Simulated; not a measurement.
**Vacancy on the Si site of ThSi₂**

The computed numbers are results of PBE, scalar-relativistic (no spin polarisation) in a plane-wave PAW code at 420 eV, Γ-centred 4×4×4 mesh, 0.05 eV Gaussian smearing. The datasets are the program's generated set soft_2.

The compound is reported in the structure type of the start.

One Si atom is removed from a 2×1×2 supercell (24 sites) at the volume of the relaxed crystal; the cell stays neutral and its atoms are relaxed. The perfect supercell:

```xyz
24
Lattice="-4.1360 4.1360 14.4226 2.0680 -2.0680 7.2113 4.1360 4.1360 -14.4226" Properties=species:S:1:pos:R:3 pbc="T T T"
Th    0.0000    0.0000    0.0000
Th    0.0000    2.0680    3.6057
Si    0.0000    0.0000    6.0093
Si    2.0680    0.0000    2.4037
Si    2.0680    0.0000    4.8076
Si    0.0000    0.0000    8.4133
Th    2.0680    2.0680   -7.2113
Th    2.0680    4.1360   -3.6057
Si    2.0680    2.0680   -1.2020
Si    4.1360    2.0680   -4.8076
Si    4.1360    2.0680   -2.4037
Si    2.0680    2.0680    1.2020
Th   -2.0680    2.0680    7.2113
Th   -2.0680    4.1360   10.8170
Si   -2.0680    2.0680   13.2207
Si    0.0000    2.0680    9.6150
Si    0.0000    2.0680   12.0190
Si   -2.0680    2.0680   15.6246
Th    0.0000    4.1360    0.0000
Th    0.0000    6.2039    3.6057
Si    0.0000    4.1360    6.0093
Si    2.0680    4.1360    2.4037
Si    2.0680    4.1360    4.8076
Si    0.0000    4.1360    8.4133
```

Question: What does it cost to form the vacancy, with the atom put into elemental Si in its standard state?

Answer: 0.33 eV. So small a cell and so coarse a mesh can leave errors of tenths of an eV, and no corrections are included. The vacancy's nearest images are 7.8 Å away.

The relaxed cell with the vacancy (pressure -1.5 GPa against 0.0 GPa without it; gap zero (metallic) against zero (metallic)):

```
CELL_PARAMETERS angstrom
-4.13596 4.13596 14.42265
2.06798 -2.06798 7.21132
4.13596 4.13596 -14.42265
ATOMIC_POSITIONS crystal
Th 0.99694 0.00109 0.99496
Th 0.37657 0.23892 0.24813
Si 0.20379 0.44597 0.01895
Si 0.09103 0.67763 0.25257
Si 0.28746 0.57630 0.99835
Th 0.00048 0.00389 0.50104
Th 0.37746 0.25646 0.75645
Si 0.20640 0.38137 0.48449
Si 0.08770 0.66485 0.75183
Si 0.16718 0.83691 0.74857
Si 0.28598 0.58351 0.49524
Th 0.50008 0.00046 0.00052
Th 0.87190 0.25803 0.25074
Si 0.70916 0.41862 0.99948
Si 0.57910 0.66397 0.24566
Si 0.66774 0.83129 0.24959
Si 0.79932 0.59029 0.00657
Th 0.50538 0.00171 0.50519
Th 0.87099 0.23760 0.74146
Si 0.70842 0.41717 0.50012
Si 0.57970 0.66469 0.74881
Si 0.66663 0.83448 0.75161
Si 0.79394 0.58145 0.49969
```

Question: Atom 3 (Si) hops into the vacancy (2.39 Å between the ideal sites). What barrier does a climbing-image nudged elastic band with 3 inner images give?

Answer: 0.27 eV, with the band's forces under the loose tolerance of 0.08 eV/Å after 5 iterations. Energies along the band (eV): 0.00, 0.15, 0.27, 0.15, 0.00.

Question: With an assumed attempt frequency of 10¹³ s⁻¹, how often would the atom hop at 300 K and at 1000 K?

Answer: Rate = ν exp(−E/k_BT): at 300 K, exp(−0.27/0.0259) gives about 3 × 10⁸ s⁻¹, at 1000 K, exp(−0.27/0.0862) gives about 4 × 10¹¹ s⁻¹. An error of 0.1 eV in the barrier changes the rate at 300 K by a factor of about 50.

The band took about 80 core-minutes on a shared host.

Spin–orbit coupling, which matters for such heavy elements, is left out. The k-mesh is coarse, so small energy differences aren't converged.
